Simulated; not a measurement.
**Charge transition levels of Cr started on a Si site in chalcopyrite ZnSiP2**

Supercell of 64 atoms (a = 10.705 Å, b = 10.705 Å, c = 10.445 Å, α = 90.00°, β = 90.00°, γ = 90.00°), the single k point (¼, ¼, ¼) without its symmetry partners, the program with PAW and plane waves, without spin–orbit coupling. Each charge state was relaxed with PBEsol; where several starts ran, each row takes the lowest. The valence top and gap of the host come from the perfect supercell at Γ, which can miss a band edge that doesn't fold there. Energies hold the monopole and alignment terms (assumed dielectric constant 11) and put the Fermi level at the host's valence top.

PBEsol (host gap 1.13 eV):

```
charge  energy less that of q = +1 (eV)  moment (μB)  nearest atoms to the placed atom or the middle of the vacant sites (Å)
   +1*                            0.000          1.0                                          P 2.21, P 2.22, P 2.22, P 2.23
     0                           -0.201          2.0                                          P 2.25, P 2.25, P 2.25, P 2.25
    −1                            0.671          3.0                                          P 2.26, P 2.27, P 2.28, P 2.29
```

**Question.** Where do the PBEsol transition levels lie? A level (q/q′) is [E(q′) − E(q)]/(q − q′).

**Answer.** Among the charges computed, from the valence top: (+1/0) at -0.20 eV (with a starred state), below the gap; (0/−1) at 0.87 eV.

* the charge sits partly or wholly in a band of the host, so this cell can't place a level with this state, and a match or miss with it says little.

A level within a few tenths of an eV of an edge may be shallow, or near the edge only because that functional's gap is too small. A cell of this size at one k point can't place a shallow carrier.

A level outside the gap means that one of its two charge states isn't stable for a Fermi level in the gap, in this cell.

Chromium on the silicon site has one calculated level in the gap, an acceptor level at 0.87 eV, high in the PBEsol gap. The neutral centre's moment of 2.0 μB fits Cr⁴⁺ (d²), isovalent with the silicon it replaces, with two parallel electrons in the weakly bonding e orbitals of a tetrahedral site. Capturing an electron raises the moment to 3.0 μB, as expected for high-spin Cr³⁺ (d³). The added electron thus probably enters a t₂-derived orbital, which is antibonding with phosphorus, rather than pairing in the e shell. The slightly longer Cr–P distances listed for the negative state agree with this. The cost of reaching t₂, together with the added d–d repulsion, probably explains why the level lies so far above the valence top.

This suggests a centre that stays neutral over most of the gap and traps electrons in n-type material, rather than a source of holes. The results don't establish a donor level, and whether the centre can take a second electron remains open without the doubly negative state.

Wall times: PBEsol single point (7 runs, 2 to 64 atoms), 1.5 to 30 s each on 2 to 8 threads, plus one NVIDIA GB300 GPU for 4 of the runs; PBEsol relaxation (3 runs, 64 atoms), 6.9 to 9.6 s each on one NVIDIA GB200 GPU, with 8 threads. They ran on 2 to 8 threads of Arm Neoverse V2 (where recorded), plus one NVIDIA GB200 or GB300 GPU for 7 of the runs. The times give a sense of scale, and aren't a controlled comparison. Some machines were shared, so the times are rough. The program was a development build.
